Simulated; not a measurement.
These are results of DFT PBE, scalar-relativistic, plane waves, PAW, and for the lanthanide a 4f-in-core norm-conserving potential, not measurements. Several structures of NdBi2S3 from a search were relaxed, and the powder pattern of one of them was computed from 10° to 70° in 2θ (λ = 1.5406 Å).

Cu Kα1 powder pattern (kinematic, no thermal factors).
```
2θ (°)  relative intensity
 11.06                   4
 13.49                   4
 15.32                  49
 17.48                  48
 18.94                   3
 22.23                  25
 22.29                  26
 24.95                   1
 26.09                   2
 27.11                  67
 27.16                  68
 28.02                  13
 29.41                   2
 30.93                  43
 31.68                 100
 33.61                   3
 34.20                   1
 34.62                   4
 35.37                  23
 36.37                   8
 36.45                   8
 37.13                   4
 38.42                  25
 38.46                  25
 40.71                   3
 41.25                   3
 41.53                   5
 42.22                   6
 42.76                   6
 42.84                   6
 43.74                   6
 44.87                  56
 45.35                  16
 45.49                  17
 46.32                   3
 47.15                   8
 47.35                   3
 48.15                   4
 48.28                   4
 49.02                   4
 51.09                   4
 51.19                   4
 51.98                   3
 52.44                   1
 52.71                   8
 52.75                   8
 53.67                  17
 53.70                   2
 53.76                  18
 53.77                   2
 54.22                   1
 55.90                  13
 56.03                  14
 57.62                   2
 57.63                   2
 57.74                   1
 57.92                  16
 58.18                   2
 58.28                   1
 58.41                   2
 59.14                   1
 59.47                   2
 59.65                   2
 60.00                   3
 60.12                   2
 60.93                  10
 61.02                  11
 62.56                   2
 62.96                   1
 63.08                   2
 63.28                   3
 63.74                   3
 64.01                   2
 64.45                   2
 64.83                   4
 66.19                   9
 66.83                   2
 66.94                   1
 67.49                   4
 67.60                   5
 67.75                   1
 67.76                   3
 67.80                   1
 68.39                   2
 68.99                   1
 69.09                   8
 69.10                   1
 69.11                   8
```

Problem. Which structure gives it?
A.

```cif
data_structure
_symmetry_space_group_name_H-M 'P4/mmm'
_symmetry_Int_Tables_number 123
_cell_length_a 3.6382
_cell_length_b 3.6382
_cell_length_c 10.7263
_cell_angle_alpha 90.000
_cell_angle_beta 90.000
_cell_angle_gamma 90.000
_cell_volume 141.98
loop_
_atom_site_label
_atom_site_type_symbol
_atom_site_symmetry_multiplicity
_atom_site_Wyckoff_symbol
_atom_site_fract_x
_atom_site_fract_y
_atom_site_fract_z
_atom_site_occupancy
Nd1 Nd 1 a 0.00000 0.00000 0.00000 1
Bi1 Bi 2 g 0.00000 0.00000 0.35135 1
S1 S 2 h 0.50000 0.50000 0.14462 1
S2 S 1 d 0.50000 0.50000 0.50000 1
```

B.

```cif
data_structure
_symmetry_space_group_name_H-M 'Amm2'
_symmetry_Int_Tables_number 38
_cell_length_a 7.9929
_cell_length_b 7.9687
_cell_length_c 11.5561
_cell_angle_alpha 90.000
_cell_angle_beta 90.000
_cell_angle_gamma 90.000
_cell_volume 736.04
loop_
_atom_site_label
_atom_site_type_symbol
_atom_site_symmetry_multiplicity
_atom_site_Wyckoff_symbol
_atom_site_fract_x
_atom_site_fract_y
_atom_site_fract_z
_atom_site_occupancy
Nd1 Nd 2 a 0.00000 0.50000 0.35284 1
Nd2 Nd 2 b 0.50000 0.50000 0.84863 1
Bi1 Bi 8 f 0.72813 0.76836 0.14862 1
S1 S 8 f 0.75115 0.24981 0.87128 1
S2 S 2 a 0.00000 0.50000 0.59615 1
S3 S 2 b 0.50000 0.50000 0.09919 1
```

C.

```cif
data_structure
_symmetry_space_group_name_H-M 'P-3m1'
_symmetry_Int_Tables_number 164
_cell_length_a 4.5156
_cell_length_b 4.5156
_cell_length_c 9.1819
_cell_angle_alpha 90.000
_cell_angle_beta 90.000
_cell_angle_gamma 120.000
_cell_volume 162.14
loop_
_atom_site_label
_atom_site_type_symbol
_atom_site_symmetry_multiplicity
_atom_site_Wyckoff_symbol
_atom_site_fract_x
_atom_site_fract_y
_atom_site_fract_z
_atom_site_occupancy
Nd1 Nd 1 a 0.00000 0.00000 0.00000 1
Bi1 Bi 2 d 0.33333 0.66667 0.37460 1
S1 S 2 d 0.33333 0.66667 0.85254 1
S2 S 1 b 0.00000 0.00000 0.50000 1
```

Solution. B. Its strongest line, at 2θ = 31.68°, has d = λ/(2 sin θ) = 2.822 Å and is the (2 2 0) reflection of the conventional Amm2 cell with a = 7.993 Å, b = 7.969 Å, c = 11.556 Å. The others have their strongest lines at 30.0° (P-3m1); 35.2° (P4/mmm). In energy it is the lowest of those shown.

These are computed cells and needn't be stable.

The lanthanide is trivalent by construction, without f bands, f moments or other valences.

Cost: 3 of the runs behind this (PBE cell relaxation; inputs of 6 to 12 atoms) took 34 s to 7.9 min of wall time each, on one thread of AMD EPYC 9R45 (Zen 5). Launch command: `dft run input.yaml --threads 1 --pin off --max-ram 2816MiB --backend cpu --events-out ev --progress --plain --runs-dir out`. The hosts were shared, and the program was a development build.
